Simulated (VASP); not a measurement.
# C₂H₃ClO: convergence, nudged elastic band

C₂H₃ClO, molecule in box, 7 atoms in the cell. PBE with D4, nudged elastic band; PAW potentials C, Cl, O, H (PBE set). VASP 6.6.1.

Wanted: barrier within 0.02 eV.

Path: methyl rotation in CH3COCl; Moving images: 3.

The series start from Cutoff ENCUT (eV): 400; SCF threshold EDIFF (eV): 1e-5; PREC: Normal; LREAL: no. Each series keeps the choices made before it, and each single choice may use up half of a tolerance. Times cover all steps of a run.

## Cutoff ENCUT (eV)

| Cutoff ENCUT (eV) | Barrier (eV) |
|---|---|
| 350 | 0.040 |
| 400 | 0.041 |
| 450 | 0.040 |
| 500 | 0.040 |
| 550 | 0.040 |
| 600 (reference) | 0.040 |

Chosen: 350, the loosest value from which every tighter one stays within half of the tolerance.

## SCF threshold EDIFF (eV)

| SCF threshold EDIFF (eV) | Barrier (eV) |
|---|---|
| 0.001 | 0.041 |
| 0.0001 | 0.040 |
| 1e-5 | 0.040 |
| 1e-6 (reference) | 0.041 |

Chosen: 0.001.

## PREC

| PREC | Barrier (eV) | Time (s) |
|---|---|---|
| Normal | 0.041 | 49 |
| Accurate | 0.040 | 104 |

Chosen: Normal; no other choice that stays within half of the tolerance saves 30 % of the time.

## LREAL

| LREAL | Barrier (eV) | Time (s) |
|---|---|---|
| no | 0.041 | 49 |
| Auto | 0.041 | 55 |

Chosen: no.

## All choices together

| Input | Barrier (eV) |
|---|---|
| chosen settings | 0.041 |
| reference settings throughout | 0.040 |

The tolerance is met.

## The input

INCAR.step1:
```
PREC = Normal ; ENCUT = 350
EDIFF = 0.001 ; ISMEAR = 0
SIGMA = 0.01 ; ISYM = 0
LREAL = F ; LASPH = T
NELM = 100 ; ALGO = Normal
LWAVE = F ; LCHARG = F
GGA = PE ; IVDW = 13
IBRION = 2 ; NSW = 100
ISIF = 2 ; EDIFFG = -0.02
POTIM = 0.5
```

INCAR.step3, as INCAR.step1 but for:
```
- IBRION = 2
- NSW = 100
- ISIF = 2
- EDIFFG = -0.02
- POTIM = 0.5
+ IBRION = 1
+ POTIM = 0.3
+ NSW = 200
+ EDIFFG = -0.05
+ SPRING = -5
+ IMAGES = 3
```

KPOINTS:
```
k-points
0
Gamma
  1 1 1
```

00/POSCAR:
```
H3C2ClO
1.0
    9.0000000000      0.0000000000      0.0000000000
    0.0000000000     10.5000000000      0.0000000000
    0.0000000000      0.0000000000      9.0000000000
C Cl O H
2 1 1 3
Direct
    0.4368049556      0.5234613877      0.4999387424
    0.6014619983      0.5420263747      0.4999383045
    0.3861951504      0.3565051611      0.4999392851
    0.3423009715      0.6040454060      0.4999388642
    0.6268632460      0.6443468792      0.4999376180
    0.6501922308      0.4955681432      0.5982568760
    0.6501920051      0.4955684089      0.4016193099
```

01/POSCAR:
```
H3C2ClO
1.0
    9.0000000000      0.0000000000      0.0000000000
    0.0000000000     10.5000000000      0.0000000000
    0.0000000000      0.0000000000      9.0000000000
C Cl O H
2 1 1 3
Direct
    0.4344794933      0.5226785487      0.5001013553
    0.5973072154      0.5410932720      0.5002367984
    0.3860841877      0.3565578460      0.5000591081
    0.3417810197      0.6044192334      0.5000750333
    0.6311998312      0.6293299206      0.5565412619
    0.6578234966      0.4628194888      0.5548113943
    0.6453353136      0.5446234513      0.3877440488
```

02/POSCAR:
```
H3C2ClO
1.0
    9.0000000000      0.0000000000      0.0000000000
    0.0000000000     10.5000000000      0.0000000000
    0.0000000000      0.0000000000      9.0000000000
C Cl O H
2 1 1 3
Direct
    0.4368674107      0.5229829274      0.5002643441
    0.6019868551      0.5413161655      0.5002643441
    0.3866134107      0.3570898798      0.5002643441
    0.3429186329      0.6040364512      0.5002643441
    0.6332352067      0.5943367298      0.5995638208
    0.6571055394      0.4486808729      0.4985116236
    0.6352835018      0.5930787342      0.4004361792
```

03/POSCAR:
```
H3C2ClO
1.0
    9.0000000000      0.0000000000      0.0000000000
    0.0000000000     10.5000000000      0.0000000000
    0.0000000000      0.0000000000      9.0000000000
C Cl O H
2 1 1 3
Direct
    0.4344536800      0.5226882276      0.5000819656
    0.5973231494      0.5408976108      0.4995928061
    0.3863020536      0.3564964570      0.5002794115
    0.3416270014      0.6043192167      0.5002392856
    0.6441225366      0.5451412815      0.6124595638
    0.6576524106      0.4631772927      0.4437973004
    0.6325297259      0.6288016745      0.4431186671
```

04/POSCAR:
```
H3C2ClO
1.0
    9.0000000000      0.0000000000      0.0000000000
    0.0000000000     10.5000000000      0.0000000000
    0.0000000000      0.0000000000      9.0000000000
C Cl O H
2 1 1 3
Direct
    0.4367621100      0.5234937607      0.4999037241
    0.6013975948      0.5421563538      0.4997548071
    0.3866310657      0.3563923234      0.5002098941
    0.3419744467      0.6038358939      0.5001582581
    0.6498291824      0.4955993415      0.5981450565
    0.6502410439      0.4956195911      0.4015452710
    0.6271751141      0.6444244964      0.4998519893
```

POSCAR.step1:
```
H3C2ClO
1.0
    9.0000000000      0.0000000000      0.0000000000
    0.0000000000     10.5000000000      0.0000000000
    0.0000000000      0.0000000000      9.0000000000
C Cl O H
2 1 1 3
Direct
    0.4368432384      0.5231428774      0.4999384286
    0.6019626828      0.5414761155      0.4999384286
    0.3865892384      0.3572498298      0.4999384286
    0.3428944606      0.6041964012      0.4999384286
    0.6258462384      0.6432300203      0.4999384286
    0.6499373495      0.4961132583      0.5980138730
    0.6499373495      0.4961132583      0.4018629841
```

POSCAR.step2:
```
H3C2ClO
1.0
    9.0000000000      0.0000000000      0.0000000000
    0.0000000000     10.5000000000      0.0000000000
    0.0000000000      0.0000000000      9.0000000000
C Cl O H
2 1 1 3
Direct
    0.4369157554      0.5226630274      0.5002643441
    0.6020351998      0.5409962655      0.5002643441
    0.3866617554      0.3567699797      0.5002643441
    0.3429669776      0.6037165512      0.5002643441
    0.6480131433      0.4965501489      0.5995638208
    0.6496198817      0.4982139634      0.4004361792
    0.6277978441      0.6426118247      0.4985116236
```

Commands (each step's output is kept before the next begins):
```
cat potpaw_PBE.64/C/POTCAR potpaw_PBE.64/Cl/POTCAR potpaw_PBE.64/O/POTCAR potpaw_PBE.64/H/POTCAR > POTCAR
cp INCAR.step1 INCAR
cp POSCAR.step1 POSCAR
mpirun -np 2 vasp_gam > vasp.out
cp POSCAR.step2 POSCAR
mpirun -np 2 vasp_gam > vasp.out
# 00 and 04 hold the relaxed ends, the second shifted as a whole so that the mean position stays; the images between are interpolated (pair-distance (IDPP), through a guessed midpoint)
cp INCAR.step3 INCAR
mpirun -np 3 vasp_gam > vasp.out
```

The chosen input took VASP 6.6.1 49 s on 3 cores (AMD EPYC 9R45 (Zen 5)), a shared host.
